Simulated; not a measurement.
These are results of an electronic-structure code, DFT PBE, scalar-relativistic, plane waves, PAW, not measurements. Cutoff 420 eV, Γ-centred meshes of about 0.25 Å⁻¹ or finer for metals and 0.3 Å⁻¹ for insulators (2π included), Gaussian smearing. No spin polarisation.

All energies are static (0 K, no zero-point motion).

Two forms of In3B2H3 were relaxed alike.

1.

```xyz
8
Lattice="2.8915 -4.6954 0.0000 2.8915 4.6954 0.0000 0.0000 0.0000 4.8619" Properties=species:S:1:pos:R:3 pbc="T T T"
In    2.8915   -3.1062    2.4309
In    2.8915    3.1062    2.4309
In    2.8915    0.0000    0.0000
B     0.7568    0.0000    0.0000
B     5.0263    0.0000    0.0000
H     1.8812    0.0000    2.4309
H     3.9019    0.0000    2.4309
H     2.8915    0.0000    2.4309
```

2.

```xyz
8
Lattice="6.2408 0.0000 0.0000 -3.1204 5.4047 0.0000 0.0000 0.0000 5.2088" Properties=species:S:1:pos:R:3 pbc="T T T"
In    1.5128    2.7297    0.0000
In    0.0000    5.3500    0.0000
In   -1.5128    2.7297    0.0000
B     3.1204    1.8016    1.7555
B     3.1204    1.8016    3.4534
H     2.1897    2.3389    2.6044
H     3.1204    0.7269    2.6044
H     4.0511    2.3389    2.6044
```

Question: Which would you expect to be lower, and how large is the difference?

Answer: Cell 2 is lower, by 172 meV/atom. Cell 1 has space group Cmmm (No. 65), 16.5 Å³/atom and no gap on its mesh; cell 2 has space group P-6m2 (No. 187), 22.0 Å³/atom and no gap. The shortest distance is 1.01 Å (H–H) in cell 1 and 1.37 Å (B–H) in cell 2. Cell 1 and cell 2 both hold B–B pairs. The lower one is the more open, so pressure narrows the difference. Even the lower one lies +0.53 eV/atom against the reference forms of the elements (uncorrected), so neither is stable at this level. In cell 1, In on a site of symmetry m2m is surrounded by 2 H at 2.46 Å and 4 B at 3.00 Å; around B lie 1 B at 1.51 Å and 1 In at 2.13 Å; H on a site of symmetry 2mm is surrounded by 1 H at 1.01 Å, 1 H at 2.02 Å, 2 In at 2.46 Å and 2 In at 2.63 Å; 2 more sites not described. In cell 2, around In lie 2 B at 2.55 Å, 2 H at 2.72 Å, 2 In at 3.03 Å and 2 In at 3.22 Å; around B lie 3 H at 1.37 Å, 1 B at 1.70 Å and 3 In at 2.55 Å; H is surrounded by 2 B at 1.37 Å, 2 H at 1.86 Å and 2 In at 2.72 Å. Both come from trial cells of a structure search, whose lowest cell (P1, 15.6 Å³/atom) lies 0.39 eV/atom below the lower of the two.

With hydrogen, zero-point motion can shift such differences by 10 meV/atom or more. Cells relaxed within their symmetry can be saddle points. Some types were kept out of the candidates beforehand, so the set may lack a known form.

Time and hardware: 3 of the runs behind this (PBE cell relaxation; inputs of 8 atoms) took 2.2 to 7 min of wall time each, on 1 to 4 threads of Intel Xeon at 2.7 GHz. Launch command of the longest: `dft run input.yaml --threads 4 --pin off --max-ram 10240MiB --backend cpu --events-out ev --progress --plain --runs-dir out`. The hosts were shared, and the program was a development build.
